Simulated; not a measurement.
Method: DFT PBE, scalar-relativistic, plane waves, PAW. All cells share a 420 eV cutoff and Γ-centred k meshes spaced at most about 0.3 Å⁻¹ (about 0.25 or finer for metals, 2π included). No spin polarisation.

Each guess is relaxed in cell and atoms at zero pressure, on a coarse mesh first where it starts far from rest and then on a converged one. The steps can't lower the symmetry of the start, but it can rise. Energies are static (0 K, no zero-point motion).

Two unrelaxed guesses for Sc3NbO2:

A.

```yaml
crystal:
  lattice:
    - [4.25913, 0.00000, 0.00000]
    - [-2.12957, 3.68852, 0.00000]
    - [0.00000, 0.00000, 5.53926]
  atoms:
    - { symbol: Sc, position: [0.33333, 0.66667, 0.00000] }
    - { symbol: Sc, position: [0.66667, 0.33333, 0.00000] }
    - { symbol: Sc, position: [0.00000, 0.00000, 0.00000] }
    - { symbol: Nb, position: [0.00000, 0.00000, 0.50000] }
    - { symbol: O, position: [0.33333, 0.66667, 0.50000] }
    - { symbol: O, position: [0.66667, 0.33333, 0.50000] }
```

B.

```yaml
crystal:
  lattice:
    - [4.07227, 0.00000, 0.00000]
    - [-2.03614, 3.52669, 0.00000]
    - [0.00000, 0.00000, 6.92523]
  atoms:
    - { symbol: Sc, position: [0.33333, 0.66667, 0.00000] }
    - { symbol: Sc, position: [0.66667, 0.33333, 0.00000] }
    - { symbol: Sc, position: [0.00000, 0.00000, 0.00000] }
    - { symbol: Nb, position: [0.00000, 0.00000, 0.50000] }
    - { symbol: O, position: [0.00000, 0.00000, 0.27677] }
    - { symbol: O, position: [0.00000, 0.00000, 0.72323] }
```

Question: Which guess leads to the lower structure, and by how much?

Answer: A ends lower, by 237 meV/atom. A: P6/mmm at 14.5 Å³/atom → P6/mmm at 17.5 Å³/atom; B: P6/mmm at 16.6 Å³/atom → P6/mmm at 33.5 Å³/atom. Counting O atoms around Nb and Sc (those within 1.25 times the shortest such distance or 1.15 times the sum of covalent radii; the shortest distance is added where it is long for a bond; a slash parts the counts of unlike sites), the end of A has Sc 2/12 from 3.7 Å, Nb 6 from 3.1 Å and the end of B has Sc 2/6 from 3.7 Å, Nb 2. End of A. Conventional cell: a = 5.302 Å, c = 4.315 Å. Sc on a site of symmetry -6m2 has 2 O at 2.16 Å and 6 Sc at 3.06 Å; Nb is surrounded by 2 Sc at 2.16 Å; around O lie 2 Sc at 2.16 Å; 1 more site not described. End of B. Conventional cell: a = 5.483 Å, c = 7.717 Å. Around Sc on a site of symmetry -6m2 lie 6 Sc at 3.17 Å and 6 O at 3.73 Å; Nb is surrounded by 2 O at 1.88 Å; O is surrounded by 1 Nb at 1.88 Å, 1 Sc at 1.97 Å and 6 Sc at 3.73 Å; 1 more site not described.

Ends held by symmetry can be saddle points. Neither end is the lowest form computed: that has space group P-3m1 (No. 164) and lies 1.61 eV/atom below the better end. A magnetic state wasn't ruled out in cells without spin, among them P6/mmm at 17.5 Å³/atom, P6/mmm at 33.5 Å³/atom. Some candidate types were left out of the draw beforehand, so a known form may be missing.
